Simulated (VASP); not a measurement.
# Mg2Si in VASP: relaxation of the atoms with PBE+D3(BJ)

Aim: the relaxation of the atoms of Mg2Si with PBE+D3(BJ).

Program: VASP 6.6.1. These are calculated values, not measurements. Logs are shortened: lines on timing, memory, paths and dates and some standing lists are left out, and cuts for length are marked.

## (1) The slab as given

The cell holds a slab with vacuum, 15 atoms: a = 4.433 Å, b = 4.433 Å, c = 30.288 Å, α = 90.00°, β = 90.00°, γ = 120.00°.

The cell was built by a generator and needn't be a form met in nature.

## (2) Relaxation of the atoms, PBE+D3(BJ)

INCAR reads:

```
PREC     = Accurate       # precision mode
ENCUT    = 520            # plane-wave cutoff, eV
EDIFF    = 1E-7           # SCF threshold, eV
ISMEAR   = 0              # smearing method
SIGMA    = 0.03           # smearing width, eV
LREAL    = F              # projectors in reciprocal space
LASPH    = T              # aspherical terms in the spheres
NELM     = 120            # most SCF steps
ALGO     = Normal         # electronic algorithm
ISIF     = 2              # what is computed and relaxed
LWAVE    = F              # write WAVECAR
LCHARG   = F              # write CHGCAR
LDIPOL   = T            
IDIPOL   = 3            
DIPOL    = 0.5 0.5 0.500
GGA      = PE             # functional
IVDW     = 12             # dispersion correction
IBRION   = 2              # ionic algorithm
NSW      = 90             # ionic steps
EDIFFG   = -0.01          # ionic threshold
KPAR     = 4
```

KPOINTS reads:

```
Automatic mesh
0
Gamma
  7 7 1
```

POSCAR reads:

```
Mg2Si
1.0
    4.4329231000      0.0000000000      0.0000000000
   -2.2164616000      3.8390240200      0.0000000000
    0.0000000000      0.0000000000     30.2875773700
Mg Si
10 5
Direct
    0.0000000000      0.0000000000      0.2311178600
    0.3333330000      0.6666670000      0.2908690800
    0.6666670000      0.3333330000      0.3506203100
    0.0000000000      0.0000000000      0.4103715300
    0.3333330000      0.6666670000      0.4701227500
    0.6666670000      0.3333330000      0.5298739800
    0.0000000000      0.0000000000      0.5896284700
    0.3333330000      0.6666670000      0.6493796900
    0.6666670000      0.3333330000      0.7091309200
    1.0000000000      1.0000000000      0.7688821400
    0.6666670000      0.3333330000      0.2609918300
    0.3333330000      0.6666670000      0.3804975500
    0.0000000000      0.0000000000      0.5000000000
    0.6666670000      0.3333330000      0.6195024500
    0.3333330000      0.6666670000      0.7390049000
```

Potentials or basis: VASP PAW PBE potentials, release 64 (Mg, Si).

Launch:

```
$ cat potpaw_PBE.64/Mg/POTCAR potpaw_PBE.64/Si/POTCAR > POTCAR
$ mpirun -np 4 vasp_std > vasp.out
```

OUTCAR:

```text
PREC = Accurate
   ENCUT = 520
   EDIFF = 1E-7
   ISMEAR = 0
   LREAL = F
   LASPH = T
   NELM = 120
   ISIF = 2
   GGA = PE
   IVDW = 12
   IBRION = 2
   NSW = 90
   EDIFFG = -0.01
 IVDW          = 12

 ion  position               nearest neighbor table
   1  0.000  0.000  0.231-  11 2.71  11 2.71  11 2.71   2 3.13   2 3.13   2 3.13
   2  0.333  0.667  0.291-  11 2.71  11 2.71  11 2.71  12 2.71   1 3.13   3 3.13   3 3.13   1 3.13
                             1 3.13   3 3.13
   3  0.667  0.333  0.351-  12 2.71  12 2.71  12 2.71  11 2.71   4 3.13   2 3.13   2 3.13   4 3.13
                             4 3.13   2 3.13
   4  0.000  0.000  0.410-  12 2.71  12 2.71  12 2.71  13 2.71   5 3.13   3 3.13   5 3.13   3 3.13
                             5 3.13   3 3.13
   5  0.333  0.667  0.470-  12 2.71  13 2.71  13 2.71  13 2.71   4 3.13   6 3.13   6 3.13   4 3.13
                             4 3.13   6 3.13
   6  0.667  0.333  0.530-  13 2.71  13 2.71  13 2.71  14 2.71   5 3.13   5 3.13   5 3.13   7 3.13
                             7 3.13   7 3.13
   7  0.000  0.000  0.590-  14 2.71  14 2.71  14 2.71  13 2.71   8 3.13   8 3.13   8 3.13   6 3.13
                             6 3.13   6 3.13
   8  0.333  0.667  0.649-  15 2.71  14 2.71  14 2.71  14 2.71   7 3.13   9 3.13   9 3.13   7 3.13
                             7 3.13   9 3.13
   9  0.667  0.333  0.709-  15 2.71  15 2.71  15 2.71  14 2.71  10 3.13   8 3.13   8 3.13  10 3.13
                            10 3.13   8 3.13
  10  0.000  0.000  0.769-  15 2.71  15 2.71  15 2.71   9 3.13   9 3.13   9 3.13
  11  0.667  0.333  0.261-   1 2.71   1 2.71   1 2.71   2 2.71   2 2.71   2 2.71   3 2.71
  12  0.333  0.667  0.380-   5 2.71   4 2.71   4 2.71   4 2.71   3 2.71   3 2.71   3 2.71   2 2.71

  13  0.000  0.000  0.500-   6 2.71   6 2.71   6 2.71   5 2.71   5 2.71   5 2.71   4 2.71   7 2.71

  14  0.667  0.333  0.620-   7 2.71   7 2.71   7 2.71   8 2.71   8 2.71   8 2.71   6 2.71   9 2.71

  15  0.333  0.667  0.739-   8 2.71   9 2.71   9 2.71   9 2.71  10 2.71  10 2.71  10 2.71

  LATTYP: Found a hexagonal cell.
 ALAT       =     4.4329231000
 C/A-ratio  =     6.8324165989

  Lattice vectors:

 A1 = (   4.4329231000,   0.0000000000,   0.0000000000)
 A2 = (  -2.2164616000,   3.8390240200,   0.0000000000)
 A3 = (   0.0000000000,   0.0000000000,  30.2875773700)

Analysis of symmetry for initial positions (statically):
=====================================================================
 Subroutine PRICEL returns:
 Original cell was already a primitive cell.

 Routine SETGRP: Setting up the symmetry group for a
 hexagonal supercell.

 Subroutine GETGRP returns: Found 12 space group operations
 (whereof 12 operations were pure point group operations)
 out of a pool of 24 trial point group operations.

The static configuration has the point symmetry D_3d.

Analysis of symmetry for dynamics (positions and initial velocities):
=====================================================================
 Subroutine PRICEL returns:
 Original cell was already a primitive cell.

 Routine SETGRP: Setting up the symmetry group for a
 hexagonal supercell.

 Subroutine GETGRP returns: Found 12 space group operations
 (whereof 12 operations were pure point group operations)
 out of a pool of 24 trial point group operations.

The dynamic configuration has the point symmetry D_3d.

 Subroutine INISYM returns: Found 12 space group operations
 (whereof 12 operations are pure point group operations),
 and found     1 'primitive' translations

----------------------------------------------------------------------------------------

                                     Primitive cell

  volume of cell :     515.4370

  direct lattice vectors                    reciprocal lattice vectors
     4.432923100  0.000000000  0.000000000     0.225584784  0.130241439  0.000000000
    -2.216461600  3.839024020  0.000000000     0.000000000  0.260482871  0.000000000
     0.000000000  0.000000000 30.287577370     0.000000000  0.000000000  0.033016837

  length of vectors
     4.432923100  4.432923127 30.287577370     0.260482873  0.260482871  0.033016837

  position of ions in fractional coordinates (direct lattice)
     0.000000000  0.000000000  0.231117860
     0.333333000  0.666667000  0.290869080
     0.666667000  0.333333000  0.350620310
     0.000000000  0.000000000  0.410371530
     0.333333000  0.666667000  0.470122750
     0.666667000  0.333333000  0.529873980
     0.000000000  0.000000000  0.589628470
     0.333333000  0.666667000  0.649379690
     0.666667000  0.333333000  0.709130920
     0.000000000  0.000000000  0.768882140
[... 43 lines left out ...]
     0.000000000  0.000000000  0.000000000

 Subroutine IBZKPT returns following result:
 ===========================================

 Found      8 irreducible k-points:

 Following reciprocal coordinates:
            Coordinates               Weight
  0.000000  0.000000  0.000000      1.000000
  0.142857 -0.000000  0.000000      6.000000
  0.285714  0.000000  0.000000      6.000000
  0.428571  0.000000  0.000000      6.000000
  0.142857  0.142857  0.000000      6.000000
  0.285714  0.142857  0.000000     12.000000
  0.428571  0.142857  0.000000      6.000000
  0.285714  0.285714  0.000000      6.000000
   k-points           NKPTS =      8   k-points in BZ     NKDIM =      8   number of bands    NBANDS=     28
   number of dos      NEDOS =    301   number of ions     NIONS =     15
   total plane-waves  NPLWV = 311040
   dimension x,y,z NGX =    36 NGY =   36 NGZ =  240
   dimension x,y,z NGXF=    72 NGYF=   72 NGZF=  480
   ions per type =              10   5
   NGX,Y,Z   is equivalent  to a cutoff of  13.50, 13.50, 13.17 a.u.
   NGXF,Y,Z  is equivalent  to a cutoff of  27.00, 27.00, 26.35 a.u.
 SYSTEM =  unknown system
   PREC   = accura    normal or accurate (medium, high low for compatibility)
   ISTART =      0    job   : 0-new  1-cont  2-samecut
   ICHARG =      2    charge: 1-file 2-atom 10-const
   ISPIN  =      1    spin polarized calculation?
   LNONCOLLINEAR =      F non collinear calculations
   LSORBIT =      F    spin-orbit coupling
   LASPH  =      T    aspherical Exc in radial PAW
   ENCUT  =  520.0 eV  38.22 Ry    6.18 a.u.   8.24  8.24 56.31*2*pi/ulx,y,z
   NELM   =    120;   NELMIN=  2; NELMDL= -5     # of ELM steps
   EDIFF  = 0.1E-06   stopping-criterion for ELM
   LREAL  =      F    real-space projection
   EDIFFG = -.1E-01   stopping-criterion for IOM
   NSW    =     90    number of steps for IOM
   IBRION =      2    ionic relax: 0-MD 1-quasi-New 2-CG
   NFREE  =      1    steps in history (QN), initial steepest desc. (CG)
   ISIF   =      2    stress and relaxation
   ISYM   =      2    0-nonsym 1-usesym 2-fastsym
   POTIM  = 0.5000    time-step for ionic-motion
   TEBEG  =    0.0;   TEEND  =   0.0 temperature during run
   PSTRESS=    0.0 pullay stress
   NELECT =      40.0000    total number of electrons
   NUPDOWN=      -1.0000    fix difference up-down
   EMIN   =  10.00;   EMAX   =-10.00  energy-range for DOS
   EFERMI =   0.00;   METHOD = LEGACY
   ISMEAR =     0;   SIGMA  =   0.03  broadening in eV -4-tet -1-fermi 0-gaus
   EFERMI_NEDOS =   21; number of points for ismear=-14 and -15
   IALGO  =     38    algorithm
   IMIX   =      4    mixing-type and parameters
     AMIX     =   0.40;   BMIX     =  1.00
     AMIX_MAG =   1.60;   BMIX_MAG =  1.00
  volume/ion in A,a.u.               =      34.36       231.89
  Fermi-wavevector in a.u.,A,eV,Ry     =   0.698291  1.319578  6.634337  0.487610
  Thomas-Fermi vector in A             =   1.781854
   LORBIT       =      0    0 simple, 1 ext, 2 COOP (PROOUT), +10 PAW based schemes
   GGA     = PE    functional components
   LHFCALC =     F    Hartree Fock is set to
   AEXX    =    0.0000 exact exchange contribution
   IVDW    =    12    specifies the selected vdW correction
   LEPSILON=     F    determine dielectric tensor
   LRPA    =     F    only Hartree local field effects (RPA)
 conjugate gradient relaxation of ions
 non-spin polarized calculation
 Gauss-broadening in eV      SIGMA  =   0.03
  energy-cutoff  :      520.00
  volume of cell :      515.44
 maximum number of plane-waves:     13943
 NGX is ok and might be reduce to    36
   NGX = 17   NGY = 17   NGZ =113

--------------------------------------- Ionic step        1  -------------------------------------------

 number of electron      40.0000000 magnetization

 Free energy of the ion-electron system (eV)
  ---------------------------------------------------
  ext. energy  EPLUGINS =         0.00000000
  ---------------------------------------------------
  free energy    TOTEN  =       -43.10621023 eV

  energy without entropy =      -43.10621023  energy(sigma->0) =      -43.10621023

------------------------ aborting loop because EDIFF is reached ----------------------------------------

 Edisp (eV)   -4.05188

 E8    (eV) :    -1.7654
[... 144 lines left out ...]
  FREE ENERGIE OF THE ION-ELECTRON SYSTEM (eV)
  ---------------------------------------------------
  free  energy   TOTEN  =       -47.2574573940 eV

  energy  without entropy=      -47.2574573940  energy(sigma->0) =      -47.25745739

[... ionic steps 4 to 13 ...]

--------------------------------------- Ionic step       14  -------------------------------------------

 number of electron      40.0000000 magnetization

------------------------ aborting loop because EDIFF is reached ----------------------------------------
[... 101 lines left out ...]
--------------------------------------- Ionic step       16  -------------------------------------------

 number of electron      40.0000000 magnetization

 dipolmoment           0.000000      0.000000      0.000616 electrons x Angstroem

 Free energy of the ion-electron system (eV)
  ---------------------------------------------------
  ext. energy  EPLUGINS =         0.00000000
  ---------------------------------------------------
  free energy    TOTEN  =       -43.20633143 eV

  energy without entropy =      -43.20633143  energy(sigma->0) =      -43.20633143

 E-fermi :   1.1455     XC(G=0):  -5.8534

 val. band max:        0.9950289277   @ k =   0.0000   0.0000   0.0000
 cond. band min:       1.4503621837   @ k =   0.4286   0.0000   0.0000
 fundamental gap:      0.4553332560
 Fermi energy:         1.1454944994

 k-point     1 :       0.0000    0.0000    0.0000
  band No.  band energies     occupation
      1      -8.1441      2.00000
      2      -7.9159      2.00000
      3      -7.5745      2.00000
      4      -7.1787      2.00000
      5      -6.8559      2.00000
      6      -3.5150      2.00000
[... 237 lines left out ...]
     27       4.0027      0.00000
     28       4.0114      0.00000

------------------------ aborting loop because EDIFF is reached ----------------------------------------

 vacuum level on the upper side and lower side of the slab       (xc-potential included)        -0.132        -0.139

 Edisp (eV)   -4.06559

 E8    (eV) :    -1.7719

  FORCE on cell =-STRESS in cart. coord.  units (eV):
  Direction    XX          YY          ZZ          XY          YZ          ZX
  --------------------------------------------------------------------------------------
  -------------------------------------------------------------------------------------
  Total      -0.68841    -0.68841    -0.16197     0.00000     0.00000    -0.00000
  in kB      -2.13983    -2.13983    -0.50348     0.00000     0.00000    -0.00000
  external pressure =       -1.59 kB  Pullay stress =        0.00 kB
[... 30 lines left out ...]
  FREE ENERGIE OF THE ION-ELECTRON SYSTEM (eV)
  ---------------------------------------------------
  free  energy   TOTEN  =       -47.2719172875 eV

  energy  without entropy=      -47.2719172875  energy(sigma->0) =      -47.27191729

 reached required accuracy - stopping structural energy minimisation

 vacuum level on the upper side and lower side of the slab         4.093         4.086
```

Run time: 14 min. Hardware: 4 MPI ranks of Intel Xeon Platinum 8488C (Sapphire Rapids), shared host; peak memory 0.78 GiB.

What came out:

* Free energy: -47.2719 eV
* Energy gained by relaxing: 7.6 meV/atom
* Ionic steps: 16
* Largest force after relaxing: 0.009 eV/Å
* Band gap on the k mesh: 0.46 eV, indirect (least direct gap 1.20 eV)
* Dispersion energy per atom: -0.271 eV

Forces on the atoms (eV/Å):
```
Mg   0.000  0.000  0.007
Mg   0.000  0.000  0.009
Mg   0.000  0.000  0.006
Mg   0.000  0.000 -0.009
Mg   0.000  0.000  0.007
Mg   0.000  0.000 -0.007
Mg   0.000  0.000  0.009
Mg   0.000  0.000 -0.006
Mg   0.000  0.000 -0.009
Mg   0.000  0.000 -0.007
Si   0.000  0.000 -0.009
Si   0.000  0.000 -0.001
Si   0.000  0.000  0.000
Si   0.000  0.000  0.001
Si   0.000  0.000  0.009
```

The path:
| step | energy change (eV) | largest force (eV/Å) | pressure (GPa) |
| --- | --- | --- | --- |
| 1 | 0.0000 | 0.5373 | -0.39 |
| 2 | -0.0457 | 0.3985 | -0.37 |
| 3 | -0.0994 | 0.1809 | -0.32 |
| 4 | -0.0997 | 0.1921 | -0.31 |
| 5 | -0.1067 | 0.1189 | -0.29 |
| 6 | -0.1115 | 0.0726 | -0.24 |
| 7 | -0.1128 | 0.0347 | -0.22 |
| 8 | -0.1132 | 0.0181 | -0.21 |
| 9 | -0.1132 | 0.0181 | -0.21 |
| 10 | -0.1134 | 0.0100 | -0.21 |
| 11 | -0.1134 | 0.0113 | -0.20 |
| 12 | -0.1136 | 0.0120 | -0.19 |
| 13 | -0.1137 | 0.0132 | -0.18 |
| 14 | -0.1137 | 0.0168 | -0.16 |
| 15 | -0.1138 | 0.0147 | -0.16 |
| 16 | -0.1138 | 0.0090 | -0.16 |

Final structure:
```yaml
crystal:
  lattice:
    - [4.43292, 0.00000, 0.00000]
    - [-2.21646, 3.83902, 0.00000]
    - [0.00000, 0.00000, 30.28758]
  atoms:
    - { symbol: Mg, position: [0.00000, 0.00000, 0.23601] }
    - { symbol: Mg, position: [0.33333, 0.66667, 0.29126] }
    - { symbol: Mg, position: [0.66667, 0.33333, 0.34984] }
    - { symbol: Mg, position: [0.00000, 0.00000, 0.41031] }
    - { symbol: Mg, position: [0.33333, 0.66667, 0.47008] }
    - { symbol: Mg, position: [0.66667, 0.33333, 0.52992] }
    - { symbol: Mg, position: [0.00000, 0.00000, 0.58969] }
    - { symbol: Mg, position: [0.33333, 0.66667, 0.65016] }
    - { symbol: Mg, position: [0.66667, 0.33333, 0.70874] }
    - { symbol: Mg, position: [0.00000, 0.00000, 0.76399] }
    - { symbol: Si, position: [0.66667, 0.33333, 0.25847] }
    - { symbol: Si, position: [0.33333, 0.66667, 0.38046] }
    - { symbol: Si, position: [0.00000, 0.00000, 0.50000] }
    - { symbol: Si, position: [0.66667, 0.33333, 0.61954] }
    - { symbol: Si, position: [0.33333, 0.66667, 0.74152] }
```
